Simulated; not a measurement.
Theory: DFT PBE, scalar-relativistic, plane waves, PAW. All cells share a 420 eV cutoff and Γ-centred k meshes spaced about 0.3 Å⁻¹ or finer (0.25 for metals, 2π included). Collinear spin in cells that started with moments and kept them past the coarse steps, no spin elsewhere.

Temperature and zero-point effects are left out. All come from trial cells, and lower structures may exist.

Problem. Order these relaxed structures of V2S5 by energy, lowest first, with the energy over the lowest of them.
A.

```xyz
14
Lattice="6.3717 0.0000 0.0000 -3.1858 5.5180 0.0000 0.0000 0.0000 11.4553" Properties=species:S:1:pos:R:3 pbc="T T T"
V     3.1858    0.0000    0.0000
V    -1.5929    2.7590    0.0000
V     1.5929    2.7590    0.0000
V     0.0000    0.0000    0.0000
S     0.0000    0.0000    4.7735
S     0.0000    0.0000    6.6817
S     1.5921    4.5979    1.4669
S    -1.5921    4.5979    1.4669
S     1.5937    0.9201    9.9883
S     3.1858    3.6778    9.9883
S     3.1858    1.8393    1.4682
S     4.7780    0.9201    9.9883
S     0.0000    3.6787    9.9870
S     0.0000    1.8402    1.4669
```

B.

```xyz
7
Lattice="6.3937 0.0000 0.0000 -3.1968 5.5371 0.0000 0.0000 0.0000 6.6673" Properties=species:S:1:pos:R:3 pbc="T T T"
V     0.0000    3.6914    1.0448
V     3.1968    1.8457    1.0448
S     0.0000    3.6914    3.0666
S     3.1968    1.8457    3.0666
S    -1.1183    1.9370    0.2594
S     2.0785    3.6001    0.2594
S     2.2367    0.0000    0.2594
```

Solution. A (0 meV/atom), B (135 meV/atom). Forms: A P-3m1, moments up to 0.4 μB; B P31m, no spin. Counting S atoms around V (those within 1.25 times the shortest such distance or 1.15 times the sum of covalent radii; a plus sign parts nearer from farther groups): A has V 6; B has V 1+3. A holds S–S pairs (shortest 1.91 Å); in B the shortest S–S distance is 3.49 Å.

Weakly bound directions are ill-defined at this level, which has no dispersion term (P-3m1, P31m), and this can change margins and order among such cells. No Hubbard U is applied to the 3d shell of V. Another magnetic order may lie lower. Trial moments died out on the coarse mesh in P31m; another magnetic start might hold. Cells relaxed within their symmetry can be saddle points. Some types were kept out of the candidates beforehand, so the set may lack a known form.

Time and hardware: 4 of the runs behind this (PBE cell relaxation; inputs of 7 to 14 atoms) needed 33 s to 22 min of wall time each, on one thread of Intel Xeon Platinum 8259CL (Skylake/Cascade Lake). Launch command: `dft run input.yaml --threads 1 --pin off --max-ram 2560MiB --backend cpu --events-out ev --progress --plain --runs-dir out`. The hosts were shared, so the times are rough. The program was a development build.
